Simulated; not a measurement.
## Calculated ¹³⁹La nuclear quadrupole resonance for LaRhO₃ under strain

Cell: a computed structure from the Materials Project (it need not be an observed phase), relaxed with PBE at fixed cell and then changed (x stretched by 4 %).

```xyz
20
Lattice="5.9920 0.0000 0.0000 0.0000 7.9019 0.0000 0.0000 0.0000 5.5048" Properties=species:S:1:pos:R:3 pbc="T T T"
La    3.3949    5.9265    2.6542
La    5.5932    1.9755    5.4066
La    0.3988    5.9265    0.0982
La    2.5972    1.9755    2.8506
Rh    0.0000    3.9510    2.7524
Rh    2.9960    3.9510    0.0000
Rh    2.9960    0.0000    0.0000
Rh    0.0000    0.0000    2.7524
O     1.1882    3.5492    4.4486
O     1.8078    4.3528    1.6962
O     4.1842    0.4018    3.8086
O     4.8038    7.5001    1.0562
O     4.8038    4.3528    1.0562
O     4.1842    3.5492    3.8086
O     1.8078    7.5001    1.6962
O     1.1882    0.4018    4.4486
O     0.1461    1.9755    2.1962
O     2.8500    5.9265    4.9486
O     3.1421    1.9755    0.5562
O     5.8460    5.9265    3.3086
```

Atom numbers follow the list; atoms alike are taken as one site, whose name carries the number of the first.

All values are calculated (DFT, PBE, plane waves and PAW, scalar-relativistic, 420 eV cutoff, Γ-centred 4×3×4 k-points, Fermi–Dirac smearing 0.02 eV), not measured.

¹³⁹La: I = 7/2, Q = 206.0 mb (year-2017 value). Static lattice, zero field.

(1) Predict the zero-field ¹³⁹La lines of each site.

Results:

(1) For I = 7/2 and η = 0 the lines are |C_Q|/14 times 1, 2 and 3; η shifts the lowest up most.

```
site       atoms  V_zz (10²¹ V/m²)  C_Q (MHz)     η  line frequencies (MHz)
  La  1, 2, 3, 4             -6.94      -34.6  0.09        2.53, 4.92, 7.40
```

Without spin–orbit coupling (the program notes it for La) the gradients can shift by some per cent, and by up to a factor of two, as the program warns. With a gap of 0.4 eV on this mesh, the gradients can still move by some per cent as the k-mesh gets denser. The atoms aren't relaxed in the changed cell (largest force 0.3 eV/Å).

The run behind this (20 atoms in its input) took 37 s of wall time on one thread of Intel Xeon Platinum 8488C (Sapphire Rapids), with a peak memory of 0.9 GiB. Launch command: `dft run input.yaml --threads 1 --pin off --max-ram 3072MiB --backend cpu --events-out ev --progress --plain --runs-dir out`. The host was shared, so the time is rough. The program was a development build.
